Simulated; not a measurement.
YSi2Os2, a cell with some sites substituted

```
Y Os Si
1.0
     0.05820    4.15509    0.01209
     4.10004    0.05820    0.04969
     2.02210    2.09277   -4.56546
Y Os Si
1 2 2
Direct
  0.00763 0.99483 0.00524
  0.74882 0.24325 0.50627
  0.26751 0.72747 0.50650
  0.36403 0.41028 0.21593
  0.65791 0.62582 0.73018
```

Method: LDA, no spin polarisation; PAW, plane waves to 420 eV, 5×5×4 (shifted by 0.5, 0, 0.5 steps) mesh, fermi-dirac occupations (width 0.1 eV), atoms fixed.

Question: Which atom feels the largest force, and which way?

Answer: The largest is on Si4: 3.46 eV/Å, components (-1.69, 1.27, -2.73). It makes 137° with the line to a nearest neighbour, Si5 at 2.24 Å, pointing away from it.

Question: Is it stable against the elements?

Answer: -0.59 eV an atom against the elements' usual phases (free molecules for gases, crystals otherwise, with no correction for O₂ or N₂), so it is bound against them; other compounds may still compete. Relaxing would lower it.

Question: What happens at the Fermi level?

Answer: It is a metal, with about 2.8 states/eV a cell as the mean within 0.25 eV of the Fermi level, mostly Os d (51 %), Y d (22 %) and Si p (12 %).

Question: Is the cell too large or too small?

Answer: The pressure is 6.7 GPa (compression positive), so with the atoms held at these fractions the cell would first expand; the forces are large, so a full relaxation may end otherwise. The principal stresses -0.6, 3.7, 16.9 GPa differ, so its shape would change too.

Origin: a cell with some sites substituted, so it need not be a known compound. Caveats: the k mesh is coarse if the cell is a metal; atoms or cell far from equilibrium.

The run behind this (5 atoms in its input) took 14 s on 2 threads (processor not recorded). The program was a development build.
